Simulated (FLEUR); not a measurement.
# TePt (F-43m) in FLEUR: single point with PBE+U

Aim: the single point of TePt with PBE+U.

Program: FLEUR MaX-R8.1 (later development tree). These are calculated values, not measurements. Logs are shortened: lines on timing, memory, paths and dates and some standing lists are left out, and cuts for length are marked.

## (1) Starting point

It takes space group F-43m (No. 216, cubic). Conventional cell: a = 6.490 Å, b = 6.490 Å, c = 6.490 Å, α = 90.00°, β = 90.00°, γ = 90.00°. Pt (site symmetry -43m) has 4 Te at 2.81 Å as nearest neighbours. Te (site symmetry -43m) is surrounded by 4 Pt at 2.81 Å.

Measurements of this composition are mostly on another form, of space group No. 166.

## (2) Single point, PBE+U, collinear spin, ferromagnetic start

inp.xml reads:

```xml
<?xml version="1.0" encoding="UTF-8" standalone="no"?>
<fleurInput fleurInputVersion="0.39">
   <comment>
      TePt                                                                                                
   </comment>
   <calculationSetup>
      <cutoffs Kmax="4.43" Gmax="13.7" GmaxXC="13.7" numbands="0"/>
      <scfLoop itmax="100" minDistance="0.0002" maxIterBroyd="50" imix="Anderson" alpha="0.05" precondParam="0.0" spinf="2.0" sdNocoIR="T"/>
      <coreElectrons ctail="T" frcor="F" kcrel="0" coretail_lmax="0"/>
      <xcFunctional name="pbe" relativisticCorrections="F"/>
      <magnetism jspins="2"/>
      <soc l_soc="F" theta="0.0" phi="0.0" spav="F"/>
      <expertModes spex="0" secvar="F"/>
      <geometryOptimization l_f="F" forcealpha="1.0" forcemix="BFGS" epsdisp="0.00001" epsforce="0.00001"/>
      <ldaU l_linMix="F" mixParam="0.05" spinf="1.0"/>
   </calculationSetup>
   <cell>
      <bzIntegration valenceElectrons="40.0" mode="gauss" fermiSmearingEnergy="0.00183747">
         <kPointListSelection listName="default-1"/>
         <!-- k-points included here -->
         <xi:include xmlns:xi="http://www.w3.org/2001/XInclude" href="kpts.xml"> </xi:include>
      </bzIntegration>
      <!-- symmetry operations included here -->
      <xi:include xmlns:xi="http://www.w3.org/2001/XInclude" href="sym.xml"> </xi:include>
      <bulkLattice scale="1.0">
         <bravaisMatrix>
            <row-1>    0.0000000000000000     6.1322416821736017     6.1322416821736017</row-1>
            <row-2>    6.1322416821736017     0.0000000000000000     6.1322416821736017</row-2>
            <row-3>    6.1322416821736017     6.1322416821736017     0.0000000000000000</row-3>
         </bravaisMatrix>
      </bulkLattice>
   </cell>
[... 16 lines left out ...]
         <lo type="SCLO" l="3" n="5" eDeriv="2"/>
      </species>
      <species name="Tellurium (Te)" element="Te" atomicNumber="52">
         <mtSphere radius="2.21" gridPoints="731" logIncrement="0.018"/>
         <atomicCutoffs lmax="9" lnonsphr="9"/>
         <electronConfig flipSpins="F">
            <coreConfig>(1s1/2) (2s1/2) (2p1/2) (2p3/2) (3s1/2) (3p1/2) (3p3/2) (4s1/2) (3d3/2) (3d5/2)</coreConfig>
            <valenceConfig>(4p1/2) (4p3/2) (5s1/2) (4d3/2) (4d5/2) (5p1/2) (5p3/2)</valenceConfig>
            <stateOccupation state="(5p1/2)" spinUp="0.666667" spinDown="0.666667"/>
            <stateOccupation state="(5p3/2)" spinUp="1.333333" spinDown="1.333333"/>
         </electronConfig>
         <energyParameters s="5" p="5" d="5" f="4"/>
         <lo type="SCLO" l="1" n="4" eDeriv="0"/>
         <lo type="SCLO" l="1" n="4" eDeriv="1"/>
         <lo type="SCLO" l="2" n="4" eDeriv="0"/>
         <lo type="SCLO" l="2" n="4" eDeriv="1"/>
         <lo type="SCLO" l="0" n="5" eDeriv="2"/>
         <lo type="SCLO" l="3" n="4" eDeriv="2"/>
      </species>
   </atomSpecies>
   <atomGroups>
      <atomGroup species="Platinum (2.000">
         <relPos label="                   1">.0000000000 .0000000000 .0000000000</relPos>
         <force calculate="T" relaxXYZ="TTT"/>
      </atomGroup>
      <atomGroup species="Tellurium (Te)">
         <relPos label="                   2">1.000/4.000 1.000/4.000 1.000/4.000</relPos>
         <force calculate="T" relaxXYZ="TTT"/>
      </atomGroup>
   </atomGroups>
   <output dos="F" band="F" slice="F">
      <checks vchk="F" cdinf="F"/>
      <bandDOS minEnergy="-.5*Htr" maxEnergy="0.5*Htr" sigma="0.015" storeEVData="T"/>
      <vacuumDOS vacdos="F" integ="F" star="F" nstars="0" locx1="0.0" locy1="0.0" locx2="0.0" locy2="0.0" nstm="0" tworkf="0.0"/>
      <unfoldingBand unfoldBand="F" supercellX="1" supercellY="1" supercellZ="1"/>
      <plotting iplot="0" polar="F">
         <plot TwoD="T" vec1="  1.0  0.0  0.0" vec2="  0.0  1.0  0.0" vec3="  0.0  0.0  1.0" zero="  0.0  0.0  0.0" file="plot"/>
      </plotting>
      <chargeDensitySlicing numkpt="0" minEigenval="0.0" maxEigenval="0.0" nnne="0" pallst="F"/>
      <specialOutput eonly="F"/>
      <moessbauerParams electricFieldGradient="T" isomerShift="T" coreHyperfine="T" valenceHyperfine="T"/>
      <magneticCircularDichroism mcd="F" energyLo="-10.0" energyUp="0.0"/>
   </output>
  <!-- We include the file relax.xml here to enable relaxations (see documentation) -->
  <xi:include xmlns:xi="http://www.w3.org/2001/XInclude" href="relax.xml"> <xi:fallback/> </xi:include>
</fleurInput>
```

crystal.txt reads:

```
TePt
&input cartesian=F /
0.0000000000  3.2450425500  3.2450425500
3.2450425500  0.0000000000  3.2450425500
3.2450425500  3.2450425500  0.0000000000
1.8897261246
1.0 1.0 1.0

2
78 0.0000000000  0.0000000000  0.0000000000 : 2.000
52 0.2500000000  0.2500000000  0.2500000000

&kpt div1=5 div2=5 div3=5 gamma=T /
```

Potentials or basis: all-electron, FLAPW.

Started as:

```sh
> inpgen -f crystal.txt -profile fastHighL
> # inp.xml edited to the form shown
> fleur_MPI
```

Log:

```text
Welcome to FLEUR        (www.flapw.de)
      MaX-Release 8.1          (www.max-centre.eu)

 ========== k-point set info ==========
 Selected k-point list: default-1
 k-point list type: mesh
 5 x 5 x 5
 Number of k points: 10

 ------------Calculation Setup---------------------------
 Number of MPI-tasks      :            1
 Number of PE/node        :            1
 Number of OMP-threads    :            1
 Most efficient MPI parallelization for:
           1           2           5          10
 Additional eigenvalue parallelization possible
 Number of basis functions:          771
 Approximate size of matrices (H+S) per k-point:         0.018 GB
 --------------------------------------------------------
 no density matrix found ... skipping LDA+U
 Reset of history
 Iteration:     1   Distance:       7.84066219 me/bohr^3
 Iteration:     2   Distance:       6.21394932 me/bohr^3
 Iteration:     3   Distance:       5.82104319 me/bohr^3
 Iteration:     4   Distance:       2.86768487 me/bohr^3
 Iteration:     5   Distance:       1.61722461 me/bohr^3
 Iteration:     6   Distance:       1.24087990 me/bohr^3
 Iteration:     7   Distance:       0.65812868 me/bohr^3
 Iteration:     8   Distance:       0.59904308 me/bohr^3
 Iteration:     9   Distance:       0.51111347 me/bohr^3
 Iteration:    10   Distance:       0.57948088 me/bohr^3
[... 15 lines left out ...]
 Iteration:    26   Distance:       0.00867892 me/bohr^3
 Iteration:    27   Distance:       0.00649519 me/bohr^3
 Iteration:    28   Distance:       0.00588849 me/bohr^3
 Iteration:    29   Distance:       0.00241081 me/bohr^3
 Iteration:    30   Distance:       0.00236486 me/bohr^3
 Iteration:    31   Distance:       0.00104775 me/bohr^3
 Iteration:    32   Distance:       0.00095954 me/bohr^3
 Iteration:    33   Distance:       0.00027423 me/bohr^3
 Iteration:    34   Distance:       0.00023854 me/bohr^3
 Iteration:    35   Distance:       0.00003985 me/bohr^3

 ********************************************************************
 Run finished successfully
 Stop message:
   all done
 ********************************************************************
```

Run time: 6.3 min. Hardware: 1 thread of Arm Neoverse V1, shared host; peak memory 0.12 GiB.

Results:

```yaml
Free_energy: -686908.2894 eV
Net_moment: 0.08 μB per cell
Site_moments: Pt +0.05; Te +0.01 μB
Valence_electrons_inside_the_program's_atomic_spheres: Pt 16.91; Te 18.57 (radii Pt 2.66, Te 2.21 bohr)
```

Levels at points of the mesh, in eV from the Fermi level:
Spin up:
| k point | band 16 | band 17 | band 18 | band 19 | band 20 | band 21 | band 22 | band 23 |
| --- | --- | --- | --- | --- | --- | --- | --- | --- |
| (0.00, 0.00, 0.00) | -3.89 | -2.63 | -2.63 | 1.28 | 1.73 | 1.73 | 1.73 | 5.90 |
Spin down:
```csv
k point,band 17,band 18,band 19,band 20,band 21,band 22
"(0.00, 0.00, 0.00)",-2.59,-2.59,1.30,1.78,1.78,1.78
```

Eigenvalues of the final occupation matrices:
```tsv
site	spin	trace	eigenvalues
atom type 1	1	4.10	0.79 0.79 0.79 0.86 0.86
atom type 1	2	4.06	0.78 0.78 0.78 0.86 0.86
```

Core levels (eV from the Fermi level):
```
atom                                                                                                                                                                                                                                     levels
1 Pt  1s1/2 -78310.1, 2s1/2 -13741.8, 2p1/2 -13168.5, 2p3/2 -11439.2, 3s1/2 -3223.5, 3p1/2 -2966.7, 3p3/2 -2586.5, 4s1/2 -688.6, 3d3/2 -2159.6, 3d5/2 -2077.7, 4p1/2 -579.6, 4p3/2 -489.1, 4d3/2 -310.9, 4d5/2 -294.1, 4f5/2 -66.6, 4f7/2 -63.1
2 Te                                                                                            1s1/2 -31603.4, 2s1/2 -4841.3, 2p1/2 -4535.6, 2p3/2 -4261.1, 3s1/2 -960.1, 3p1/2 -834.4, 3p3/2 -783.2, 4s1/2 -159.8, 3d3/2 -561.6, 3d5/2 -550.9
```

Caveat: with Gaussian smearing the program prints no entropy term, so the energy of a metal isn't a free energy; the U is typed as a test and isn't derived for this compound. Spin-orbit coupling is left out, which matters for the levels of Pt, Te.
